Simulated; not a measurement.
Al₆AsP₅O₂₄ — quadrupolar parameters

The cell is a COD entry (perhaps calculated rather than measured), relaxed with PBE at fixed cell and then changed (atom 8 (P) replaced by As, ions relaxed).

Space group P222 (No. 16); a = 4.8904, b = 9.0682, c = 10.9793 Å.

```
site  Wyckoff  site symmetry       x       y       z
 Al1       1h            222  0.5000  0.5000  0.5000
 Al2       1f            222  0.5000  0.0000  0.5000
 Al3       4u              1  0.2692  0.7441  0.1715
  P7       1c            222  0.0000  0.5000  0.0000
  As       1a            222  0.0000  0.0000  0.0000
  P9       4u              1  0.2261  0.7482  0.6639
 O13       4u              1  0.0829  0.7477  0.3084
 O17       4u              1  0.3836  0.7432  0.7864
 O21       4u              1  0.1879  0.5935  0.0810
 O25       4u              1  0.7855  0.9035  0.9114
 O29       4u              1  0.2949  0.8891  0.5929
 O33       4u              1  0.7103  0.6096  0.4105
```

One atom of each set is listed; the run and its k-mesh use a cell of 36 atoms with edges of 4.89, 10.98, 9.07 Å.

Computed with an electronic-structure code: DFT, PBE, plane waves and PAW, scalar-relativistic, 420 eV cutoff, Γ-centred 5×2×3 k-points, Fermi–Dirac smearing 0.02 eV.

Conventions: |V_zz| ≥ |V_yy| ≥ |V_xx|, η = (V_xx − V_yy)/V_zz, C_Q = eQV_zz/h.

²⁷Al: I = 5/2, Q = 146.6 mb; ⁷⁵As: I = 3/2, Q = 311.0 mb; 17O: I = 5/2, Q = -25.58 mb. Nuclear quadrupole moments: year-2017 set (Pyykkö).

(1) Which values are expected at the nuclei?

## Answers

(1) 

| site | atoms | first shell | V_zz (10²¹ V/m²) | η | C_Q (MHz) |
| --- | --- | --- | --- | --- | --- |
| Al1 | 1 | 4 O at 1.74 Å | -0.78 | 0.61 | -2.78 |
| Al2 | 1 | 4 O at 1.75 Å | 1.02 | 0.68 | 3.62 |
| Al3 | 4 | 4 O at 1.73–1.76 Å | -0.75 | 0.54 | -2.67 |
| P7 | 1 | 4 O at 1.53 Å | 0.57 | 0.03 | – |
| As | 1 | 4 O at 1.68 Å | -0.45 | 0.21 | -3.39 |
| P9 | 4 | 4 O at 1.53–1.55 Å | -0.72 | 0.50 | – |
| O13 | 4 | 1 P at 1.54 Å, 1 Al at 1.76 Å, angle 133° | 10.31 | 0.27 | -6.38 |
| O17 | 4 | 1 P at 1.55 Å, 1 Al at 1.76 Å, angle 135° | 10.38 | 0.30 | -6.42 |
| O21 | 4 | 1 P at 1.53 Å, 1 Al at 1.74 Å, angle 155° | 11.23 | 0.07 | -6.95 |
| O25 | 4 | 1 As at 1.68 Å, 1 Al at 1.73 Å, angle 147° | 13.95 | 0.14 | -8.63 |
| O29 | 4 | 1 P at 1.53 Å, 1 Al at 1.75 Å, angle 154° | 11.24 | 0.08 | -6.95 |
| O33 | 4 | 1 P at 1.53 Å, 1 Al at 1.74 Å, angle 153° | 10.92 | 0.08 | -6.75 |

At O13, O17, O21, O29 and O33 V_zz points along the shorter of its two bonds, to P (within 10°) in each case.

P has no stable isotope with a ground-state quadrupole moment in the table, so no C_Q is given.

The relaxation (7 steps) took 82 s of wall time (5 min of CPU time) and 2.1 GiB at its peak, on 4 threads of Intel Xeon 6975P-C (Granite Rapids) (x86_64; 90 cores open to the job, memory cap 8.0 GiB, no GPU), a shared host with a load of 0.5 a core.
